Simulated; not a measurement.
The calculation used DFT PBE, scalar-relativistic, plane waves, PAW. All cells share a 420 eV cutoff and Γ-centred k meshes spaced at most about 0.3 Å⁻¹ (about 0.25 or finer for metals, 2π included). No spin polarisation in the final relaxations.

All energies are static (0 K, no zero-point motion). All come from trial cells, and lower structures may exist.

Task: These unrelaxed guesses for Sn3C2 are each relaxed within their symmetry. Order them by the energy at which they end, lowest first.
1.

```cif
data_structure
_symmetry_space_group_name_H-M 'P6/mmm'
_symmetry_Int_Tables_number 191
_cell_length_a 5.3960
_cell_length_b 5.3960
_cell_length_c 4.2541
_cell_angle_alpha 90.000
_cell_angle_beta 90.000
_cell_angle_gamma 120.000
_cell_volume 107.27
loop_
_atom_site_label
_atom_site_type_symbol
_atom_site_symmetry_multiplicity
_atom_site_Wyckoff_symbol
_atom_site_fract_x
_atom_site_fract_y
_atom_site_fract_z
_atom_site_occupancy
Sn1 Sn 3 f 0.50000 0.00000 0.00000 1
C1 C 2 e 0.00000 0.00000 0.25073 1
```

2.

```cif
data_structure
_symmetry_space_group_name_H-M 'P-4m2'
_symmetry_Int_Tables_number 115
_cell_length_a 3.9351
_cell_length_b 3.9351
_cell_length_c 8.5825
_cell_angle_alpha 90.000
_cell_angle_beta 90.000
_cell_angle_gamma 90.000
_cell_volume 132.90
loop_
_atom_site_label
_atom_site_type_symbol
_atom_site_symmetry_multiplicity
_atom_site_Wyckoff_symbol
_atom_site_fract_x
_atom_site_fract_y
_atom_site_fract_z
_atom_site_occupancy
Sn1 Sn 1 d 0.00000 0.00000 0.50000 1
Sn2 Sn 2 g 0.00000 0.50000 0.40138 1
C1 C 2 g 0.00000 0.50000 0.85741 1
```

3.

```cif
data_structure
_symmetry_space_group_name_H-M 'P-3m1'
_symmetry_Int_Tables_number 164
_cell_length_a 4.7588
_cell_length_b 4.7588
_cell_length_c 7.4675
_cell_angle_alpha 90.000
_cell_angle_beta 90.000
_cell_angle_gamma 120.000
_cell_volume 146.46
loop_
_atom_site_label
_atom_site_type_symbol
_atom_site_symmetry_multiplicity
_atom_site_Wyckoff_symbol
_atom_site_fract_x
_atom_site_fract_y
_atom_site_fract_z
_atom_site_occupancy
Sn1 Sn 2 d 0.33333 0.66667 0.14544 1
Sn2 Sn 1 b 0.00000 0.00000 0.50000 1
C1 C 2 d 0.66667 0.33333 0.25187 1
```

Result: 1 (ends in P6/mmm, 0 meV/atom), 3 (ends in P-3m1, 257 meV/atom), 2 (ends in P-4m2, 0.46 eV/atom). Even the lowest end lies +0.77 eV/atom against the elements.

Cells relaxed within their symmetry can be saddle points. Some candidate types were left out of the draw beforehand, so a known form may be missing.

Cost: 3 of the runs behind this (PBE cell relaxation; inputs of 5 atoms) took 2.4 to 4.9 min of wall time each, on one thread of AMD EPYC (Zen 3). Launch command: `dft run input.yaml --threads 1 --pin off --max-ram 2560MiB --backend cpu --events-out ev --progress --plain --runs-dir out`. The hosts were shared, so the times are rough. The program was a development build.
